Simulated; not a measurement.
# Relaxation of NiF2, rutile type, part 2 of 2

Wanted: the geometry at rest of NiF2, rutile type (a known structure type filled with other elements, at an estimated volume), relaxing cell and atoms, and its electronic structure there.

DFT, PBE, with U_eff = 6.26 eV on Ni d, collinear spin, plane waves, PAW. Relaxing cell and atoms.

### Step 6. Real-space fields

Maps in the plane spanned by a and b at height 0.000 along c (axes of the input's cell), one cell: a runs left to right (14 points from zero), b bottom to top (14 points), 90° apart. These are the smooth PAW fields, not the true ones near the nuclei.

Valence density. Ten steps from '0' (0.02 e/Å³) to '9' (60.90 e/Å³), finer at the low end (step k begins (100^(k/10) - 1)/99 of the way up):
```
76200000000025
32000000011112
00000000244310
00000000366410
00000000256410
00000000123200
00000000000000
00023210000000
00146520000000
00146630000000
00134420000000
32111100000002
75200000000026
97300000000037
```

Spin density. Values in e/Å³, 14 rows by 14 columns:
```
 1.91  0.65  0.02 -0.01  0.00  0.00  0.00  0.00  0.00  0.00  0.00  0.02  0.29  2.11
 0.00  0.02  0.02  0.00  0.00  0.00  0.00  0.00  0.00  0.00  0.00  0.00  0.09  0.29
 0.00 -0.01  0.00  0.00  0.00  0.00  0.00  0.00  0.00  0.01  0.05  0.00  0.00  0.02
 0.00  0.00  0.00  0.00  0.00  0.00  0.00  0.00 -0.01 -0.06  0.06  0.05  0.00  0.00
 0.00  0.00  0.00  0.00  0.00  0.00  0.00  0.00  0.00 -0.05 -0.06  0.01  0.00  0.00
 0.00  0.00  0.00  0.00  0.00  0.00  0.00  0.00  0.01  0.00 -0.01  0.00  0.00  0.00
 0.00  0.00  0.00  0.00  0.00  0.00  0.00  0.00  0.00  0.00  0.00  0.00  0.00  0.00
 0.00  0.00  0.00  0.00 -0.01  0.00  0.01  0.00  0.00  0.00  0.00  0.00  0.00  0.00
 0.00  0.00  0.00  0.01 -0.06 -0.05  0.00  0.00  0.00  0.00  0.00  0.00  0.00  0.00
 0.00  0.00  0.00  0.05  0.06 -0.06 -0.01  0.00  0.00  0.00  0.00  0.00  0.00  0.00
 0.00  0.02  0.00  0.00  0.05  0.01  0.00  0.00  0.00  0.00  0.00  0.00  0.00 -0.01
 0.00  0.29  0.09  0.00  0.00  0.00  0.00  0.00  0.00  0.00  0.00  0.00  0.02  0.02
 1.91  2.11  0.29  0.02  0.00  0.00  0.00  0.00  0.00  0.00  0.00 -0.01  0.02  0.65
 7.38  1.91  0.00  0.00  0.00  0.00  0.00  0.00  0.00  0.00  0.00  0.00  0.00  1.91
```

Atoms within 0.2 Å of the plane, in fractions of a and b: Ni at (1.00, 1.00), F at (0.30, 0.30), F at (0.70, 0.70).

### Step 7. Outcome

What follows sums up all 2 parts.

| quantity | value |
| --- | --- |
| moves | 5 |
| energy gained | 34.8 meV/atom |
| largest move | 0.00 Å |
| space group (0.01 Å), before / after | P4_2/mnm / P4_2/mnm |
| cell | a = 4.758 Å, b = 4.758 Å, c = 3.130 Å, α = 90.00°, β = 90.00°, γ = 90.00° |
| volume | 11.81 Å³/atom (+10.5 %) |
| pressure at the end | 0.03 GPa |
| gap (mesh) | 5.09 eV, direct |
| Bader charges | Ni +1.48, F -0.74 e |
| net moment | 0.00 μB per cell |
| largest moment | 1.82 μB on Ni (Bader basin) |

What this shows: The volume grew by 10.5 %, and the atoms end where they began within the cell; the energy fell by 34.8 meV per atom. With 8 symmetry operations imposed, the end may be a saddle point towards distortions that break them. The levels show a gap of 5.09 eV, direct at the points sampled; within 0.7 eV of the edges the states project mainly on F p (77 %) and Ni d (22 %) below and Ni d (87 %) above. Spin sits mostly on Ni (1.82 μB); the arrangement is compensated, with 0.00 μB net per cell. By Bader's partition Ni gives up most (+1.48 e) and F takes most (-0.74 e).

Keep in mind: one start, so the state may not be the lowest; gaps of Fe, Co and Ni magnets can come out low on these datasets.

The run behind this (6 atoms in its input) took 98 s on 2 threads of Arm Neoverse V1. Launch command: `dft run input.yaml --threads 2 --pin off --max-ram 4096MiB --backend cpu --events-out ev --progress --plain --runs-dir out`. The host was shared, and the program was a development build.
